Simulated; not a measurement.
The numbers come from plane-wave PAW DFT: PBE, no spin polarisation, 420 eV, 3×5×5 (shifted by 0, 0, 0.5 steps) k points, fermi-dirac occupations (width 0.1 eV). Nothing was relaxed.

Computed maps in the lattice plane spanned by a (left to right, 7.68 Å, 23 points from zero) and b (bottom to top, 3.87 Å, 12 points from zero), 93° apart, at height 0.515 along c. The fields are smooth PAW ones with compensation charges, not the true ones near nuclei.

Valence density. Digits on a logarithmic scale: 0 up to 0.03 e/Å³, each further digit a factor of 1.6, 9 from 1.3 e/Å³ up:
```
44569999854444569996544
55567999654455556665444
76667886555676556666556
99778997657999767887679
99989998669999979999899
99999998669999989999899
99889997669999889999799
97667876557998778998779
55556776555666679998666
44457999655455689999654
34469999854444699999644
34469999954444589999644
```

ELF. Ten even steps from '0' (0.08) to '9' (0.90):
```
22214786212222112430022
11211332022112310000121
11122321120011122343201
53148887301454127888214
97268478403797248668338
97277158304998248018349
75168787303786148568227
31047874201332135775212
10121100121112312331221
12200242123223226873132
22103786212222138985112
22115998301222126873012
```

Problem. The cell is Mn$_{3}$ZnN. Which atoms lie within 0.2 Å of this plane, and where (fractions of a and b)?

Solution. Mn at (0.99, 0.52), Mn at (0.52, 0.51), Mn at (0.25, 1.00), Mn at (0.74, 0.08), N at (0.22, 0.52), N at (0.76, 0.50). The whole cell:
```
Mn Zn N
1.0
     7.67352   -0.18870   -0.02487
    -0.09435    3.87034   -0.10589
    -0.01244   -0.10589    4.07602
Mn Zn N
6 2 2
Cartesian
  7.5605 1.7708 1.9461
  3.9166 1.8316 2.0059
  1.8467 3.7605 1.9374
  5.7003 0.1296 1.9779
  1.9300 1.8882 3.9326
  5.7858 1.7562 0.0099
  0.0908 3.7200 -0.0661
  3.8586 0.1628 0.2117
  1.6390 1.9214 2.2242
  5.7730 1.7368 2.0272
```

Origin: a strained cell with displaced atoms, so it need not be a known compound. Caveats: no spin polarisation, so a magnetic state may lie lower; the k mesh is coarse if the cell is a metal; atoms or cell far from equilibrium.

Time and hardware: the run behind this (10 atoms in its input) took 58 s of wall time on 2 threads (processor not recorded). The program was a development build.
